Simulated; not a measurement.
The calculation used DFT PBE, scalar-relativistic, plane waves, PAW. All cells share a 420 eV cutoff and Γ-centred k meshes spaced at most about 0.3 Å⁻¹ (about 0.25 or finer for metals, 2π included). No spin polarisation in the final relaxations.

Each of these unrelaxed guesses is relaxed in cell and atoms within its symmetry. A guess keeps its type if space group and coordination stay and the shape of the cell changes little (axis ratios within about 15 %, angles within 6°); the volume may change.

1. YBi2Br

Space group P6/mmm (No. 191). a = 4.227 Å, b = 4.227 Å, c = 8.858 Å, α = 90.00°, β = 90.00°, γ = 120.00°
```csv
atom,site,symmetry,x,y,z
Y,1a,6/mmm,0.0000,0.0000,0.0000
Bi,2e,6mm,0.0000,0.0000,0.7245
Br,1b,6/mmm,0.0000,0.0000,0.5000
```

2. Ga3BAs4

Space group P-4m2 (No. 115). a = 3.830 Å, b = 3.830 Å, c = 10.832 Å, α = 90.00°, β = 90.00°, γ = 90.00°
```tsv
atom	site	symmetry	x	y	z
Ga	2e	2mm.	0.0000	0.0000	0.7500
Ga	1b	-4m2	0.5000	0.5000	0.0000
B	1c	-4m2	0.5000	0.5000	0.5000
As	2g	2mm.	0.5000	0.0000	0.1250
As	2g	2mm.	0.0000	0.5000	0.3750
```

Problem. Which guesses survive the relaxation?

Solution. Guess 2 keeps its type.

| guess | kept | start group | end group | V start (Å³/atom) | V end | b/a and c/a, end over start | nearest neighbours start | nearest neighbours end |
| --- | --- | --- | --- | --- | --- | --- | --- | --- |
| 1 | no | P6/mmm | P6/mmm | 34.3 | 33.7 | 1.00, 1.60 | Bi 1, Br 2, Y 2 | Bi 2, Br 2, Y 8 |
| 2 | yes | P-4m2 | P-4m2 | 19.9 | 21.0 | 1.00, 1.03 | As 4, B 4, Ga 4 | As 4, B 4, Ga 4 |

Neighbours count within 15 % of an atom's shortest distance; end groups are read at 0.02 Å (0.05 Å in metals).

Spin–orbit coupling, which can matter for Bi, is left out. Cells relaxed within their symmetry can be saddle points.

Cost: of two of the runs behind this (PBE cell relaxation; inputs of 4 to 8 atoms), the shorter took 54 s of wall time and the longer 13 min, on one thread of Arm Neoverse V1 or Intel Xeon at 2.5 GHz (Skylake/Cascade Lake). Launch command: `dft run input.yaml --threads 1 --pin off --max-ram 2560MiB --backend cpu --events-out ev --progress --plain --runs-dir out`. The hosts were shared, so the times are rough. The program was a development build.
